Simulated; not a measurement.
Reading a calculation: LuN (zincblende structure)

Computed with an electronic-structure code (plane waves, PAW, 420 eV cutoff): PBE, scalar-relativistic, no spin polarisation, Γ-centred 12×12×12 mesh, 0.05 eV Gaussian smearing; PAW files: the program's generated set soft_2.

This is a trial structure; measured cells of the compound in the Crystallography Open Database are in space group Fm-3m (rock salt).

The relaxed structure (symmetry read at 0.01 Å). It takes space group F-43m (No. 216, cubic). The conventional cell has a = 5.134 Å, b = 5.134 Å, c = 5.134 Å, α = 90.00°, β = 90.00°, γ = 90.00°. Lu (site symmetry -43m) has 4 N at 2.22 Å as nearest neighbours. N (site symmetry -43m) is surrounded by 4 Lu at 2.22 Å. (Shells end 15 % past the nearest neighbour.)

Q: Should it be a metal or an insulator?

A: Formal charges Lu³⁺, N³⁻ balance and leave closed shells on every ion, so a band insulator is expected, and the gap is 2.12 eV.

Q: What kind of gap is it?

A: It is indirect: 2.12 eV, against 2.29 eV for the smallest direct gap. Within 0.6 eV of the edges the projected states are 79 % N 2p at the top of the valence band and 87 % Lu 5d at the bottom of the conduction band. The lowest excitation takes an electron from N back to Lu, as in polar semiconductors.

Q: How ionic is it?

A: Bader charges against formal ones: Lu +1.84 (+3), N −1.84 (−3). The cations give up 61 % of the formal charge; Bader charges stay under formal ones because the anions' density reaches into the cations' basins, the more so the higher the formal charge and the softer the anion.

Q: How stiff is it, in energy terms?

A: B0·V0 = 122.8 GPa × 16.91 Å³ = 12.97 eV/atom sets the scale: near the minimum ΔE ≈ ½ B0 V0 x², with x = V/V0 − 1, and a pressure of 1.2 GPa squeezes the volume by about 1 %. At the ends of the curve: x = −5.5 % predicts 19.4 meV/atom and the run gives 21.3; x = +10.0 % predicts 65.3 meV/atom and the run gives 55.8. The lopsidedness is anharmonic: atoms resist being pushed together more than being pulled apart.

Q: Which Debye temperature follows from the elastic moduli?

A: K = 123 GPa and G = 40 GPa (Hill). With a density of 9.275 g/cm³ (mean mass 94.5 u, 16.92 Å³/atom), K = 122.6 and G = 40.3 GPa from the unrounded constants, v_l = √((K + 4G/3)/ρ) = 4360 m/s and v_t = √(G/ρ) = 2080 m/s. The mean [(1/v_l³ + 2/v_t³)/3]^(−1/3) is 2340 m/s, and θ_D = (ħ/k_B)(6π²/V)^(1/3) v_m ≈ 270 K, with V the volume an atom.

All results together:

- Volume: 16.92 Å³/atom
- Band gap: 2.12 eV
- Smallest direct gap: 2.29 eV
- Bader charges: Lu 1.84; N -1.84 e
- f electrons (orthogonalised atomic orbitals): Lu 13.98
- Formation energy from the elements (0 K, uncorrected): -1.50 eV/atom
- Bulk modulus (Birch–Murnaghan): 123 GPa
- Pressure derivative B0′: 3.9
- Shear modulus (Hill): 40 GPa
- Young's modulus: 109 GPa
- Poisson's ratio: 0.35
- Elastically stable: yes

Semilocal functionals underestimate band gaps, commonly by a third or more. Spin–orbit coupling, which matters for such heavy elements, is left out.

Wall times with 2 atoms in the input, where recorded: PBE single point (8 runs), 2.6 to 21 s each; PBE elastic-constant run, 1.7 min. They ran on 2 threads of Arm Neoverse V1. Launch command: `dft run input.yaml --threads 2 --pin off --max-ram 2662MiB --backend cpu --events-out ev --progress --plain --runs-dir out`. Each time covers all that its run computed. The hosts were shared, and the program was a development build.
